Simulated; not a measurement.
The calculation used DFT PBE, scalar-relativistic, plane waves, PAW. All cells share a 420 eV cutoff and Γ-centred k meshes spaced about 0.3 Å⁻¹ or finer (0.25 for metals, 2π included). No spin polarisation in the final relaxations.

These are static total energies at zero pressure. All come from trial cells, and lower structures may exist.

Question: These unrelaxed guesses for Na3ScTlP3 are each relaxed within their symmetry. Order them by the energy at which they end, lowest first.
A.

Space group R-3m:H (No. 166). a = 6.900 Å, b = 6.900 Å, c = 14.513 Å, α = 90.00°, β = 90.00°, γ = 120.00°
```tsv
atom	site	symmetry	x	y	z
Na	9e	.2/m	0.1667	0.3333	0.3333
Sc	3a	-3m	0.0000	0.0000	0.0000
Tl	3b	-3m	0.3333	0.6667	0.1667
P	9d	.2/m	0.1667	0.3333	0.8333
```

B.

Space group P4mm (No. 99). a = 4.630 Å, b = 4.630 Å, c = 8.364 Å, α = 90.00°, β = 90.00°, γ = 90.00°
```tsv
atom	site	symmetry	x	y	z
Na	2c	2mm.	0.5000	0.0000	0.9528
Na	1b	4mm	0.5000	0.5000	0.7980
Sc	1a	4mm	0.0000	0.0000	0.1978
Tl	1a	4mm	0.0000	0.0000	0.7519
P	2c	2mm.	0.5000	0.0000	0.4394
P	1b	4mm	0.5000	0.5000	0.3667
```

C.

Space group P4mm (No. 99). a = 5.254 Å, b = 5.254 Å, c = 6.845 Å, α = 90.00°, β = 90.00°, γ = 90.00°
```csv
atom,site,symmetry,x,y,z
Na,1b,4mm,0.5000,0.5000,0.5886
Na,2c,2mm.,0.5000,0.0000,0.3465
Sc,1b,4mm,0.5000,0.5000,0.0361
Tl,1a,4mm,0.0000,0.0000,0.4143
P,2c,2mm.,0.5000,0.0000,0.0431
P,1a,4mm,0.0000,0.0000,0.9213
```

D.

Space group P4mm (No. 99). a = 4.624 Å, b = 4.624 Å, c = 8.782 Å, α = 90.00°, β = 90.00°, γ = 90.00°
```tsv
atom	site	symmetry	x	y	z
Na	2c	2mm.	0.0000	0.5000	0.0533
Na	1a	4mm	0.0000	0.0000	0.0834
Sc	1a	4mm	0.0000	0.0000	0.3944
Tl	1b	4mm	0.5000	0.5000	0.6393
P	2c	2mm.	0.0000	0.5000	0.7638
P	1a	4mm	0.0000	0.0000	0.7761
```

Answer: D (ends in P4mm, 0 meV/atom), B (ends in P4mm, 148 meV/atom), C (ends in P4mm, 167 meV/atom), A (ends in R-3m, 215 meV/atom).

These runs have no spin–orbit coupling, which can matter for Tl. Cells relaxed within their symmetry can be saddle points; a later kick test found a lower structure for Na3ScTlP3 P4mm. Some types were kept out of the candidates beforehand, so the set may lack a known form.

Time and hardware: 8 of the runs behind this (inputs of 8 atoms; 1 unconverged or failed) lasted 7.8 to 45 s of wall time each (median 27 s), on one thread of AMD EPYC 9R45 (Zen 5). Launch command: `dft run input.yaml --threads 1 --pin off --max-ram 2560MiB --backend cpu --events-out ev --progress --plain --runs-dir out`. The hosts were shared, and the program was a development build.
